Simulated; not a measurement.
**WO2 at a changed volume: Electric field gradients**

The cell is a measured structure from the Crystallography Open Database (COD), relaxed with PBE at fixed cell and then changed (volume scaled by 0.94, ions relaxed).

```cif
data_WO2
_symmetry_space_group_name_H-M 'P2_1/c'
_symmetry_Int_Tables_number 14
_cell_length_a 5.4499
_cell_length_b 4.7986
_cell_length_c 5.5488
_cell_angle_alpha 90.000
_cell_angle_beta 120.444
_cell_angle_gamma 90.000
loop_
_atom_site_label
_atom_site_type_symbol
_atom_site_symmetry_multiplicity
_atom_site_Wyckoff_symbol
_atom_site_fract_x
_atom_site_fract_y
_atom_site_fract_z
W W 4 e 0.7685 0.0080 0.7834
O5 O 4 e 0.8731 0.8027 0.1327
O9 O 4 e 0.6199 0.3216 0.8965
```

One atom of each set is listed.

The numbers come from a DFT calculation (PBE, plane waves and PAW, scalar-relativistic, collinear spin, 420 eV cutoff, Γ-centred 8×8×8 k-points, Fermi–Dirac smearing 0.05 eV). Start moments as typed (μB): 2 on each W, none on the rest.

Conventions: |V_zz| ≥ |V_yy| ≥ |V_xx|, η = (V_xx − V_yy)/V_zz, C_Q = eQV_zz/h.

O-17: I = 5/2, Q = -25.58 mb. Quadrupole moments are those of Pyykkö's year-2017 table.

Task: What field gradients does the calculation give at each kind of site?

Result: 

| site | atoms | first shell | V_zz (10²¹ V/m²) | η | C_Q (MHz) |
| --- | --- | --- | --- | --- | --- |
| W | 4 | 6 O at 1.93–2.04 Å | 8.79 | 0.40 | – |
| O5 | 4 | 3 W at 1.93–1.98 Å; also 1 W at 3.15 Å | 2.92 | 0.53 | -1.81 |
| O9 | 4 | 3 W at 1.96–2.04 Å; also 1 W at 3.28 Å | -2.21 | 0.75 | 1.37 |

At O9 V_zz stands upright on the plane through its three neighbours (within 4°).

W has no stable isotope with a ground-state quadrupole moment in the table, so no C_Q is given.

With no gap above 0.1 eV, as in a metal, the gradients converge slowly in k; expect changes of a tenth or more on a denser mesh. Without spin–orbit coupling the gradients at and beside W can be off by some per cent, at some sites by more. At this changed cell the PBE pressure is 25 GPa. The start moments die out, and the run ends without spin.

The run behind this (12 atoms in its input) took 4.3 min (wall time) on 4 threads of Arm Neoverse V2, with a peak memory of 2.5 GiB. The command was `dft run input.yaml --threads 4 --pin off --max-ram 8192MiB --backend cpu --events-out ev --progress --plain --runs-dir out`. The host was shared with other jobs. The program was a development build.
